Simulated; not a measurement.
Mg started in the widest void in bixbyite In2O3, 81 atoms, charge 0 (first site at 0.612, 0.613, 0.620 in fractions of the cell)

All numbers come from an electronic-structure code (PAW, plane waves, no spin–orbit coupling) at the single k point (¼, ¼, ¼) without its symmetry partners. The atoms were relaxed with PBEsol in a fixed cell; other functionals are single points on those atoms unless said otherwise. The valence top and gap of the host come from its small cell on a dense mesh, with the band extrema sought between the mesh points, lined up by the mean potential, PBEsol gap 1.04 eV, r²SCAN gap 1.65 eV.

Relaxed structure:

```cif
data_structure
_symmetry_space_group_name_H-M 'P 1'
_symmetry_Int_Tables_number 1
_cell_length_a 10.1614
_cell_length_b 10.1614
_cell_length_c 10.1614
_cell_angle_alpha 90.000
_cell_angle_beta 90.000
_cell_angle_gamma 90.000
_cell_volume 1049.22
loop_
_atom_site_label
_atom_site_type_symbol
_atom_site_fract_x
_atom_site_fract_y
_atom_site_fract_z
_atom_site_occupancy
In1 In 0.24942 0.24924 0.24940 1
In2 In 0.46370 0.00280 0.24555 1
In3 In 0.03895 0.00105 0.75141 1
In4 In 0.24559 0.46353 0.00295 1
In5 In 0.75144 0.03878 0.00123 1
In6 In 0.00299 0.24541 0.46369 1
In7 In 0.00125 0.75126 0.03890 1
In8 In 0.03601 0.49988 0.24925 1
In9 In 0.24927 0.03582 0.50003 1
In10 In 0.50006 0.24909 0.03598 1
In11 In 0.53241 0.49889 0.25225 1
In12 In 0.74967 0.53282 0.00087 1
In13 In 0.25038 0.96495 0.99867 1
In14 In 0.49907 0.25205 0.53237 1
In15 In 0.53297 0.00072 0.74964 1
In16 In 0.96514 0.99853 0.25035 1
In17 In 0.74987 0.24599 0.24667 1
In18 In 0.76484 0.45418 0.48548 1
In19 In 0.25226 0.53222 0.49904 1
In20 In 0.00091 0.74947 0.53296 1
In21 In 0.99871 0.25020 0.96509 1
In22 In 0.24667 0.74968 0.24613 1
In23 In 0.48546 0.76467 0.45432 1
In24 In 0.24615 0.24649 0.74982 1
In25 In 0.45435 0.48526 0.76479 1
In26 In 0.77853 0.77843 0.77858 1
In27 In 0.25220 0.74808 0.74885 1
In28 In 0.74827 0.74872 0.25216 1
In29 In 0.74890 0.25198 0.74824 1
In30 In 0.96554 0.49926 0.74860 1
In31 In 0.74867 0.96537 0.49943 1
In32 In 0.49944 0.74846 0.96551 1
O1 O 0.39047 0.15560 0.38141 1
O2 O 0.61292 0.34352 0.38032 1
O3 O 0.10934 0.15269 0.61761 1
O4 O 0.38146 0.39030 0.15576 1
O5 O 0.38033 0.61274 0.34367 1
O6 O 0.61764 0.10917 0.15288 1
O7 O 0.15578 0.38127 0.39044 1
O8 O 0.34369 0.38014 0.61287 1
O9 O 0.15289 0.61746 0.10930 1
O10 O 0.10855 0.34431 0.11796 1
O11 O 0.11799 0.10838 0.34446 1
O12 O 0.34449 0.11780 0.10851 1
O13 O 0.60920 0.65195 0.11898 1
O14 O 0.38962 0.84418 0.11633 1
O15 O 0.84326 0.88124 0.11012 1
O16 O 0.65384 0.38184 0.11028 1
O17 O 0.88141 0.10996 0.84323 1
O18 O 0.65212 0.11881 0.60920 1
O19 O 0.84437 0.11620 0.38959 1
O20 O 0.38201 0.11015 0.65381 1
O21 O 0.89176 0.34389 0.61462 1
O22 O 0.89164 0.15368 0.11738 1
O23 O 0.88791 0.38236 0.33688 1
O24 O 0.87972 0.60908 0.15851 1
O25 O 0.11018 0.84308 0.88139 1
O26 O 0.11902 0.60902 0.65209 1
O27 O 0.11637 0.38945 0.84432 1
O28 O 0.11031 0.65365 0.38198 1
O29 O 0.61462 0.89157 0.34408 1
O30 O 0.11740 0.89145 0.15381 1
O31 O 0.33688 0.88775 0.38246 1
O32 O 0.15855 0.87952 0.60921 1
O33 O 0.34413 0.61443 0.89170 1
O34 O 0.38250 0.33669 0.88789 1
O35 O 0.60927 0.15837 0.87971 1
O36 O 0.15384 0.11723 0.89161 1
O37 O 0.89653 0.65129 0.88848 1
O38 O 0.88854 0.89632 0.65145 1
O39 O 0.65143 0.88837 0.89655 1
O40 O 0.61789 0.83375 0.62026 1
O41 O 0.40928 0.64951 0.61856 1
O42 O 0.88761 0.84343 0.38330 1
O43 O 0.62033 0.61767 0.83396 1
O44 O 0.61859 0.40902 0.64968 1
O45 O 0.38332 0.88742 0.84358 1
O46 O 0.83398 0.62001 0.61772 1
O47 O 0.64971 0.61839 0.40918 1
O48 O 0.84361 0.38315 0.88757 1
Mg1 Mg 0.62806 0.62792 0.62810 1
```

Chemical potentials μ are those of reference phases of the elements at zero temperature by the same functional (the usual solids, diamond for C, grey Sn, and the molecules H2, N2, O2, F2, Cl2, Br2 and S8).

```csv
functional,E(defect) − E(host) − Σ nμ + q·E_VBM (eV),monopole (eV),alignment (eV),formation energy at E_F = VBM (eV),moment (μB),"wall time, shared host"
PBEsol,-0.35,0.00,0.00,-0.35,0 (no spin),4.5 s on NVIDIA GB200 (relaxation)
r²SCAN,0.24,0.00,0.00,0.24,0 (no spin),4.1 s on NVIDIA GB200
```

r²SCAN one-electron levels near the gap (the ten most localised at most), from the host's valence top:

| level (eV) | spin | filling | atoms sharing it | element of the atom with most weight |
| --- | --- | --- | --- | --- |
| -0.22 | both | 2.00 | 43.1 | spread |
| -0.22 | both | 2.00 | 45.3 | spread |
| -0.21 | both | 2.00 | 41.4 | spread |
| -0.18 | both | 2.00 | 45.3 | spread |
| -0.17 | both | 2.00 | 45.3 | spread |
| -0.12 | both | 2.00 | 30.4 | spread |
| -0.12 | both | 2.00 | 38.0 | spread |
| -0.12 | both | 2.00 | 42.1 | spread |
| -0.06 | both | 2.00 | 42.3 | spread |
| -0.05 | both | 2.00 | 40.1 | spread |

All elements are taken at their own reference at once; growth conditions shift these energies, within the limits that competing phases set.

One k point and a cell of this size can leave errors of several tenths of an eV in such numbers.
